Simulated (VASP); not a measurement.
# Ti2C (Fd-3m) in VASP: band structure with PBE

Aim: the band structure of Ti2C with PBE.

Program: VASP 6.6.1. These are calculated values, not measurements. Logs are shortened: lines on timing, memory, paths and dates and some standing lists are left out, and cuts for length are marked.

**1. Starting point**

It takes space group Fd-3m (No. 227, cubic). The conventional cell has a = 8.637 Å, b = 8.637 Å, c = 8.637 Å, α = 90.00°, β = 90.00°, γ = 90.00°. Ti (site symmetry 3m) is surrounded by 3 C at 2.11 Å. C (site symmetry -3m) is surrounded by 6 Ti at 2.11 Å.

The cell was built by a generator and needn't be a form met in nature.

**2. Band structure, PBE**

Input file INCAR:

```
PREC = Accurate
ENCUT = 520
EDIFF = 1E-6
ISMEAR = 0
SIGMA = 0.1
LREAL = False
LASPH = True
NELM = 80
ALGO = Fast
ISIF = 2
LWAVE = False
LCHARG = False
LMAXMIX = 4
GGA = PE
NBANDS = 68
```

Input file KPOINTS:

```
Automatic mesh
0
Gamma
  6 6 6
```

Input file POSCAR:

```
Ti2C
1.0
    0.0000000000      4.3186100000      4.3186100000
    4.3186100000      0.0000000000      4.3186100000
    4.3186100000      4.3186100000      0.0000000000
Ti C
8 4
Direct
    0.8811840000      0.8811840000      0.8811840000
    0.8811840000      0.3564490000      0.8811840000
    0.8811840000      0.8811840000      0.3564490000
    0.3688160000      0.3688160000      0.8935510000
    0.3688160000      0.8935510000      0.3688160000
    0.3564490000      0.8811840000      0.8811840000
    0.3688160000      0.3688160000      0.3688160000
    0.8935510000      0.3688160000      0.3688160000
    0.1250000000      0.6250000000      0.1250000000
    0.1250000000      0.1250000000      0.6250000000
    0.6250000000      0.1250000000      0.1250000000
    0.1250000000      0.1250000000      0.1250000000
```

Input file KPOINTS_OPT:

```
path GXWKGLUWLK,UX
10
line-mode
reciprocal
 0.0000000000  0.0000000000  0.0000000000  G
 0.5000000000  0.0000000000  0.5000000000  X

 0.5000000000  0.0000000000  0.5000000000  X
 0.5000000000  0.2500000000  0.7500000000  W

 0.5000000000  0.2500000000  0.7500000000  W
 0.3750000000  0.3750000000  0.7500000000  K

 0.3750000000  0.3750000000  0.7500000000  K
 0.0000000000  0.0000000000  0.0000000000  G

 0.0000000000  0.0000000000  0.0000000000  G
 0.5000000000  0.5000000000  0.5000000000  L

 0.5000000000  0.5000000000  0.5000000000  L
 0.6250000000  0.2500000000  0.6250000000  U

 0.6250000000  0.2500000000  0.6250000000  U
 0.5000000000  0.2500000000  0.7500000000  W

 0.5000000000  0.2500000000  0.7500000000  W
 0.5000000000  0.5000000000  0.5000000000  L

 0.5000000000  0.5000000000  0.5000000000  L
 0.3750000000  0.3750000000  0.7500000000  K

 0.6250000000  0.2500000000  0.6250000000  U
 0.5000000000  0.0000000000  0.5000000000  X
```

Potentials or basis: VASP PAW PBE potentials, release 64 (Ti_sv, C).

The run is started by

```bash
> cat potpaw_PBE.64/Ti_sv/POTCAR potpaw_PBE.64/C/POTCAR > POTCAR
> mpirun -np 1 vasp_std > vasp.out
```

OUTCAR:

```text
PREC = Accurate
   ENCUT = 520
   EDIFF = 1E-6
   ISMEAR = 0
   LREAL = False
   LASPH = True
   NELM = 80
   ISIF = 2
   GGA = PE

 ion  position               nearest neighbor table
   1  0.881  0.881  0.881-   9 2.11  10 2.11  11 2.11   2 2.90   3 2.90   6 2.90
   2  0.881  0.356  0.881-  12 2.11  11 2.11  10 2.11   1 2.90   3 2.90   6 2.90
   3  0.881  0.881  0.356-  12 2.11  11 2.11   9 2.11   1 2.90   2 2.90   6 2.90
   4  0.369  0.369  0.894-  12 2.11  11 2.11   9 2.11   5 2.90   7 2.90   8 2.90
   5  0.369  0.894  0.369-  12 2.11  11 2.11  10 2.11   4 2.90   7 2.90   8 2.90
   6  0.356  0.881  0.881-  12 2.11  10 2.11   9 2.11   1 2.90   2 2.90   3 2.90
   7  0.369  0.369  0.369-   9 2.11  10 2.11  11 2.11   4 2.90   5 2.90   8 2.90
   8  0.894  0.369  0.369-  12 2.11  10 2.11   9 2.11   4 2.90   5 2.90   7 2.90
   9  0.125  0.625  0.125-   1 2.11   7 2.11   4 2.11   6 2.11   3 2.11   8 2.11
  10  0.125  0.125  0.625-   1 2.11   7 2.11   5 2.11   6 2.11   2 2.11   8 2.11
  11  0.625  0.125  0.125-   1 2.11   7 2.11   3 2.11   4 2.11   5 2.11   2 2.11
  12  0.125  0.125  0.125-   2 2.11   3 2.11   4 2.11   5 2.11   6 2.11   8 2.11

  LATTYP: Found a face centered cubic cell.
 ALAT       =     8.6372200000

  Lattice vectors:

 A1 = (   0.0000000000,   4.3186100000,   4.3186100000)
 A2 = (   4.3186100000,   0.0000000000,   4.3186100000)
 A3 = (   4.3186100000,   4.3186100000,   0.0000000000)

Analysis of symmetry for initial positions (statically):
=====================================================================
 Subroutine PRICEL returns:
 Original cell was already a primitive cell.

 Routine SETGRP: Setting up the symmetry group for a
 face centered cubic supercell.

 Subroutine GETGRP returns: Found 48 space group operations
 (whereof 24 operations were pure point group operations)
 out of a pool of 48 trial point group operations.

The static configuration has the point symmetry T_d .
 The point group associated with its full space group is O_h .

Analysis of symmetry for dynamics (positions and initial velocities):
=====================================================================
 Subroutine PRICEL returns:
 Original cell was already a primitive cell.

 Routine SETGRP: Setting up the symmetry group for a
 face centered cubic supercell.

 Subroutine GETGRP returns: Found 48 space group operations
 (whereof 24 operations were pure point group operations)
 out of a pool of 48 trial point group operations.

The dynamic configuration has the point symmetry T_d .
 The point group associated with its full space group is O_h .

 Subroutine INISYM returns: Found 48 space group operations
 (whereof 24 operations are pure point group operations),
 and found     1 'primitive' translations

----------------------------------------------------------------------------------------

                                     Primitive cell

  volume of cell :     161.0875

  direct lattice vectors                    reciprocal lattice vectors
     0.000000000  4.318610000  4.318610000    -0.115777993  0.115777993  0.115777993
     4.318610000  0.000000000  4.318610000     0.115777993 -0.115777993  0.115777993
     4.318610000  4.318610000  0.000000000     0.115777993  0.115777993 -0.115777993

  length of vectors
     6.107436833  6.107436833  6.107436833     0.200533367  0.200533367  0.200533367

  position of ions in fractional coordinates (direct lattice)
     0.881184000  0.881184000  0.881184000
     0.881184000  0.356449000  0.881184000
     0.881184000  0.881184000  0.356449000
     0.368816000  0.368816000  0.893551000
     0.368816000  0.893551000  0.368816000
     0.356449000  0.881184000  0.881184000
     0.368816000  0.368816000  0.368816000
     0.893551000  0.368816000  0.368816000
     0.125000000  0.625000000  0.125000000
     0.125000000  0.125000000  0.625000000
     0.625000000  0.125000000  0.125000000
     0.125000000  0.125000000  0.125000000

  ion indices of the primitive-cell ions
   primitive index   ion index
                 1           1
                 2           2
                 3           3
                 4           4
                 5           5
                 6           6
                 7           7
                 8           8
                 9           9
                10          10
                11          11
                12          12

----------------------------------------------------------------------------------------

 KPOINTS: Automatic mesh

Automatic generation of k-mesh.
 Grid dimensions read from file:
 generate k-points for:    6    6    6

 Generating k-lattice:

  Cartesian coordinates                     Fractional coordinates (reciprocal lattice)
    -0.019296332  0.019296332  0.019296332     0.166666667  0.000000000  0.000000000
     0.019296332 -0.019296332  0.019296332     0.000000000  0.166666667  0.000000000
     0.019296332  0.019296332 -0.019296332     0.000000000  0.000000000  0.166666667

  Length of vectors
     0.033422228  0.033422228  0.033422228

  Shift w.r.t. Gamma in fractional coordinates (k-lattice)
     0.000000000  0.000000000  0.000000000

 Subroutine IBZKPT returns following result:
 ===========================================

 Found     16 irreducible k-points:

 Following reciprocal coordinates:
            Coordinates               Weight
  0.000000  0.000000  0.000000      1.000000
  0.166667  0.000000  0.000000      8.000000
  0.333333  0.000000  0.000000      8.000000
  0.500000  0.000000  0.000000      4.000000
  0.166667  0.166667  0.000000      6.000000
  0.333333  0.166667  0.000000     24.000000
[... 8 lines left out ...]
 -0.333333  0.333333  0.166667     24.000000
 -0.333333  0.500000  0.166667     12.000000
   k-points           NKPTS =     16   k-points in BZ     NKDIM =     16   number of bands    NBANDS=     68
   number of dos      NEDOS =    301   number of ions     NIONS =     12
   total plane-waves  NPLWV = 110592
   dimension x,y,z NGX =    48 NGY =   48 NGZ =   48
   dimension x,y,z NGXF=    96 NGYF=   96 NGZF=   96
   ions per type =               8   4
   NGX,Y,Z   is equivalent  to a cutoff of  13.07, 13.07, 13.07 a.u.
   NGXF,Y,Z  is equivalent  to a cutoff of  26.13, 26.13, 26.13 a.u.
 SYSTEM =  unknown system
   PREC   = accura    normal or accurate (medium, high low for compatibility)
   ISTART =      0    job   : 0-new  1-cont  2-samecut
   ICHARG =      2    charge: 1-file 2-atom 10-const
   ISPIN  =      1    spin polarized calculation?
   LNONCOLLINEAR =      F non collinear calculations
   LSORBIT =      F    spin-orbit coupling
   LASPH  =      T    aspherical Exc in radial PAW
   ENCUT  =  520.0 eV  38.22 Ry    6.18 a.u.  11.36 11.36 11.36*2*pi/ulx,y,z
   NELM   =     80;   NELMIN=  2; NELMDL= -5     # of ELM steps
   EDIFF  = 0.1E-05   stopping-criterion for ELM
   LREAL  =      F    real-space projection
   EDIFFG = 0.1E-04   stopping-criterion for IOM
   NSW    =      0    number of steps for IOM
   IBRION =     -1    ionic relax: 0-MD 1-quasi-New 2-CG
   NFREE  =      0    steps in history (QN), initial steepest desc. (CG)
   ISIF   =      2    stress and relaxation
   ISYM   =      2    0-nonsym 1-usesym 2-fastsym
   POTIM  = 0.5000    time-step for ionic-motion
   TEBEG  =    0.0;   TEEND  =   0.0 temperature during run
   PSTRESS=    0.0 pullay stress
   NELECT =     112.0000    total number of electrons
   NUPDOWN=      -1.0000    fix difference up-down
   EMIN   =  10.00;   EMAX   =-10.00  energy-range for DOS
   EFERMI =   0.00;   METHOD = LEGACY
   ISMEAR =     0;   SIGMA  =   0.10  broadening in eV -4-tet -1-fermi 0-gaus
   EFERMI_NEDOS =   21; number of points for ismear=-14 and -15
   IALGO  =     68    algorithm
   IMIX   =      4    mixing-type and parameters
     AMIX     =   0.40;   BMIX     =  1.00
     AMIX_MAG =   1.60;   BMIX_MAG =  1.00
  volume/ion in A,a.u.               =      13.42        90.59
  Fermi-wavevector in a.u.,A,eV,Ry     =   1.450308  2.740684 28.618396  2.103393
  Thomas-Fermi vector in A             =   2.567935
   LORBIT       =      0    0 simple, 1 ext, 2 COOP (PROOUT), +10 PAW based schemes
   GGA     = PE    functional components
   LHFCALC =     F    Hartree Fock is set to
   AEXX    =    0.0000 exact exchange contribution
   IVDW    =     0    specifies the selected vdW correction
   LEPSILON=     F    determine dielectric tensor
   LRPA    =     F    only Hartree local field effects (RPA)
 non-spin polarized calculation
 RMM-DIIS sequential band-by-band and
 Gauss-broadening in eV      SIGMA  =   0.10
  energy-cutoff  :      520.00
  volume of cell :      161.09
 maximum number of plane-waves:      4361
 NGX is ok and might be reduce to    48
   NGX = 23   NGY = 23   NGZ = 23

 number of electron     112.0000002 magnetization

 Free energy of the ion-electron system (eV)
  ---------------------------------------------------
  ext. energy  EPLUGINS =         0.00000000
  ---------------------------------------------------
  free energy    TOTEN  =      -107.48280410 eV

  energy without entropy =     -107.45862518  energy(sigma->0) =     -107.47071464

 E-fermi :   8.1147     XC(G=0): -11.7219

 val. band max:        8.1052389828   @ k =  -0.1667   0.1667   0.0000
 cond. band min:       8.1554236498   @ k =  -0.3333   0.3333   0.0000
 fundamental gap:      0.0501846669
 Fermi energy:         8.1146582115

 k-point     1 :       0.0000    0.0000    0.0000
  band No.  band energies     occupation
      1     -48.6217      2.00000
      2     -48.5499      2.00000
      3     -48.5397      2.00000
      4     -48.5397      2.00000
      5     -48.5397      2.00000
      6     -48.5161      2.00000
[... 60 lines left out ...]
     67      11.0216      0.00000
     68      11.0850      0.00000
[... 1063 lines left out ...]
     67      10.1330      0.00000
     68      10.1389      0.00000

------------------------ aborting loop because EDIFF is reached ----------------------------------------

  FORCE on cell =-STRESS in cart. coord.  units (eV):
  Direction    XX          YY          ZZ          XY          YZ          ZX
  --------------------------------------------------------------------------------------
  -------------------------------------------------------------------------------------
  Total       -0.0414081     -0.0414081     -0.0414081     -0.0000000      0.0000000     -0.0000000
  in kB       -0.4118452     -0.4118452     -0.4118452     -0.0000000      0.0000000     -0.0000000
  external PRESSURE =      -0.4118452 kB  Pullay stress =       0.0000000 kB

 VOLUME and BASIS-vectors are now :
 -----------------------------------------------------------------------------
  energy-cutoff  :      520.00
  volume of cell :      161.09
      direct lattice vectors                 reciprocal lattice vectors
     0.000000000  4.318610000  4.318610000    -0.115777993  0.115777993  0.115777993
     4.318610000  0.000000000  4.318610000     0.115777993 -0.115777993  0.115777993
     4.318610000  4.318610000  0.000000000     0.115777993  0.115777993 -0.115777993

 POSITION                                       TOTAL-FORCE (eV/Angst)
 -----------------------------------------------------------------------------------
      7.61098      7.61098      7.61098        -0.000428     -0.000428     -0.000428
      5.34485      7.61098      5.34485         0.000428     -0.000428      0.000428
      5.34485      5.34485      7.61098         0.000428      0.000428     -0.000428
      5.45167      5.45167      3.18554        -0.000428     -0.000428      0.000428
      5.45167      3.18554      5.45167        -0.000428      0.000428     -0.000428
      7.61098      5.34485      5.34485        -0.000428      0.000428      0.000428
      3.18554      3.18554      3.18554         0.000428      0.000428      0.000428
      3.18554      5.45167      5.45167         0.000428     -0.000428     -0.000428
      3.23896      1.07965      3.23896        -0.000000      0.000000     -0.000000
      3.23896      3.23896      1.07965        -0.000000      0.000000     -0.000000
      1.07965      3.23896      3.23896        -0.000000     -0.000000     -0.000000
      1.07965      1.07965      1.07965        -0.000000     -0.000000     -0.000000
 -----------------------------------------------------------------------------------
    total drift:                                0.000000      0.000000      0.000000

  FREE ENERGIE OF THE ION-ELECTRON SYSTEM (eV)
  ---------------------------------------------------
  free  energy   TOTEN  =      -107.4828041039 eV

  energy  without entropy=     -107.4586251779  energy(sigma->0) =     -107.47071464
```

Wall time 37 min (1 thread of AMD EPYC 7R13 (Zen 3), shared host); peak memory 0.45 GiB.

Results:

```
Free energy             : -107.4828 eV
Pressure                : 0.0 GPa
Band gap along the path : none (metal or under the smearing width)
```

Levels at the corners of the path, in eV from the Fermi level:
```csv
point,band 54,band 55,band 56,band 57,band 58,band 59
Γ,-0.68,-0.68,0.26,0.72,0.72,0.72
X,-0.60,-0.47,-0.47,0.35,0.35,0.47
X,-0.60,-0.47,-0.47,0.35,0.35,0.47
W,-0.33,-0.32,-0.32,0.19,0.19,0.35
W,-0.33,-0.32,-0.32,0.19,0.19,0.35
K,-0.47,-0.30,-0.19,-0.10,0.39,0.46
K,-0.47,-0.30,-0.19,-0.10,0.39,0.46
Γ,-0.68,-0.68,0.26,0.72,0.72,0.72
Γ,-0.68,-0.68,0.26,0.72,0.72,0.72
L,-0.68,-0.68,-0.25,0.34,0.75,0.75
L,-0.68,-0.68,-0.25,0.34,0.75,0.75
U,-0.47,-0.30,-0.19,-0.10,0.39,0.46
U,-0.47,-0.30,-0.19,-0.10,0.39,0.46
W,-0.33,-0.32,-0.32,0.19,0.19,0.35
W,-0.33,-0.32,-0.32,0.19,0.19,0.35
L,-0.68,-0.68,-0.25,0.34,0.75,0.75
L,-0.68,-0.68,-0.25,0.34,0.75,0.75
K,-0.47,-0.30,-0.19,-0.10,0.39,0.46
U,-0.47,-0.30,-0.19,-0.10,0.39,0.46
X,-0.60,-0.47,-0.47,0.35,0.35,0.47
```
